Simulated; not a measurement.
A single-point run of the program (plane waves, PAW) on a 12-atom cell of HfSnO4 built on monoclinic HfO2 (relaxed group P2/c), with the lines that name the functional removed. The geometry is the r2SCAN minimum.

```yaml
crystal:
  lattice:
    - [5.21719, 0.04882, 0.42328]
    - [0.04871, 4.82860, 0.00569]
    - [-0.46415, -0.00205, 5.72107]
  atoms:
    - { symbol: Hf, position: [0.25000, 0.50000, 0.67330] }
    - { symbol: Sn, position: [0.75000, 0.00000, 0.83345] }
    - { symbol: Hf, position: [0.75000, 0.50000, 0.32670] }
    - { symbol: Sn, position: [0.25000, 0.00000, 0.16655] }
    - { symbol: O, position: [0.42483, 0.77316, 0.89211] }
    - { symbol: O, position: [0.58270, 0.27268, 0.60866] }
    - { symbol: O, position: [0.57517, 0.22684, 0.10789] }
    - { symbol: O, position: [0.41730, 0.72732, 0.39134] }
    - { symbol: O, position: [0.08270, 0.27268, 0.39134] }
    - { symbol: O, position: [0.92484, 0.77316, 0.10789] }
    - { symbol: O, position: [0.91730, 0.72732, 0.60866] }
    - { symbol: O, position: [0.07516, 0.22684, 0.89211] }
```

```
scf.n_extra_bands = 7 over 64 filled bands (N_el = 128.0): the run solves 71 bands
Crystal: 12 atoms, lattice volume = 145.059 Å³
Basis set: ecut = 420 eV, 2837 PW (Γ)
Symmetry: 4 space group operations
Space group: P2/c (ITA 13)
k-points: 30 of 64
preconditioner: auto → none  [insulator: Δε(μ)=5.252 eV  ℏωp=34.3 eV]
hybrid outer 1: dexx = +7.204e-2 eV, tail = 2.33e-3 eV
hybrid outer 2: dexx = +8.975e-6 eV, tail = 4.35e-7 eV, Δε = 8.62e-3 eV, ΔF = 5.43e-3 eV/Å
hybrid outer 3: dexx = +8.863e-9 eV, tail = 4.81e-9 eV, Δε = 1.27e-4 eV, ΔF = 1.68e-4 eV/Å
hybrid SCF converged: 3 outer / 16 inner (+2 warm-up)
Free energy (F): -48048.915804 eV
Fermi energy:    9.681639 eV
--- Per-component energies (eV) ---
  E_band       = -541.016233
  E_kinetic    = 2624.785174
  E_local      = -16292.445316
  E_nonlocal   = -2199.607445
  E_hartree    = 7625.216167
  E_xc         = -1540.987598
  E_vxc        = -1165.660843
  E_exx        = -461.102490
  E_paw        = -23347.844430
  E_vpaw       = 2163.664458
  E_ewald      = -14459.558038
  E_core_change = 2.608511
--- Forces (eV/Å), atoms counted from 1 ---
  atom   1  Hf      0.00291      0.00001    -0.03592
  atom   2  Sn    -0.00136    -0.00001      0.01677
  atom   3  Hf    -0.00291    -0.00001      0.03592
  atom   4  Sn      0.00136      0.00001    -0.01677
  atom   5  O       0.05425      0.12388      0.04852
  atom   6  O       0.04101    -0.02650      0.06219
  atom   7  O     -0.05425    -0.12388    -0.04852
  atom   8  O     -0.04101      0.02650    -0.06219
  atom   9  O       0.05050    -0.02646    -0.05479
  atom  10  O       0.06136      0.12391    -0.03905
  atom  11  O     -0.05050      0.02646      0.05479
  atom  12  O     -0.06136    -0.12391      0.03905
--- Stress (GPa, compression-positive) ---
       -0.649905       0.008324      -0.009893
        0.008324      -0.616672       0.000643
       -0.009893       0.000643      -0.528727
  P = ⅓ Tr σ = -0.5984 GPa (-5.984 kbar)
--- Band table (eV; the first three rows and the last of 30) ---
  k-point 0: bands = […, 9.0303, 9.0732, 9.3131, 9.4797, 9.6385, 9.6777, 14.9278, 16.2663, 17.4125, 17.4392, …]
  k-point 1: bands = […, 8.7548, 8.9698, 9.1609, 9.3144, 9.5145, 9.6816, 15.5546, 16.3939, 17.4051, 17.5208, …]
  k-point 2: bands = […, 8.9093, 8.9611, 9.0195, 9.2923, 9.4361, 9.6788, 16.2564, 16.6266, 17.2816, 17.4743, …]
  k-point 29: bands = […, 8.7259, 8.7259, 9.0149, 9.0149, 9.3412, 9.3412, 16.2029, 16.2029, 17.6642, 17.6642, …]
```

Levels at the listed points, from bands.tsv (eV from the Fermi energy, bands near the gap, counted from 0):
```tsv
# k_distance	band_59	band_60	band_61	band_62	band_63	band_64	band_65	band_66	band_67
# fermi_ev = 9.681639
# [0, 0, 0] at k_distance = 0.000000
# [0.0000003248, 0, -0.5] at k_distance = 0.547328
# [-0.4999996752, 0, -0.5] at k_distance = 1.147605
# [-0.5, 0, 0] at k_distance = 1.694933
# [-0.5, -0.5, -0.0000007335] at k_distance = 2.345645
# [-0.4999996752, -0.5, -0.5000007335] at k_distance = 2.892974
# [0.0000003248, -0.5, -0.5000007335] at k_distance = 3.493251
# [0, -0.5, -0.0000007335] at k_distance = 4.040579
# [0.130208, 0.348958, 0] at k_distance = 5.153419
# levels_relative_to = fermi_ev
0.000	-0.608	-0.369	-0.202	-0.043	-0.004	5.246	6.585	7.731	7.758
0.547	-0.721	-0.662	-0.389	-0.246	-0.003	6.575	6.945	7.600	7.793
1.148	-0.838	-0.426	-0.426	-0.347	-0.347	6.593	6.593	7.772	7.772
1.695	-0.626	-0.258	-0.258	-0.231	-0.231	5.827	5.827	7.631	7.631
2.346	-0.701	-0.326	-0.326	-0.219	-0.219	6.719	6.719	7.547	7.547
2.893	-0.956	-0.667	-0.667	-0.340	-0.340	6.521	6.521	7.983	7.983
3.493	-0.941	-0.696	-0.327	-0.324	-0.159	5.807	7.620	7.941	8.071
4.041	-0.468	-0.233	-0.188	-0.169	-0.018	6.972	7.137	7.418	7.535
5.153	-0.530	-0.408	-0.342	-0.207	0.042	6.572	7.234	7.615	7.664
```
In order the rows are Γ, Z, D, B, A, E, C₂, Y₂, (0.130, 0.349, 0).

Problem. Which functional gave these numbers?
A. DDH-PBE0
B. LC-ωPBE
C. r2SCANh
D. HSE06

Solution. D. HSE06. The exchange loop and the term E_exx show exact exchange. The HSE06 gap is indirect, 5.20 eV (k = (0.130, 0.349, 0) to Γ), below the direct gap of 5.25 eV at Γ. Among hybrids the size of the gap and of E_exx follows the share and range of exact exchange. The stress of a hybrid is loosely converged here. The log narrows the family; the member has to be judged from the numbers.

Wall time 110 s on 1 × NVIDIA H100 80GB HBM3 with 2 threads of AMD EPYC 7R13 Processor (Zen 3), with other jobs on the host; peak host memory 4.3 GiB.

The calculation is spin-unpolarised, and the structure need not be a phase that has been made.

Spin-orbit coupling is left out, which matters wherever the heavy atoms make up the band edges.

The meshes of the hybrids are coarse, so their gaps aren't converged to the digits shown.
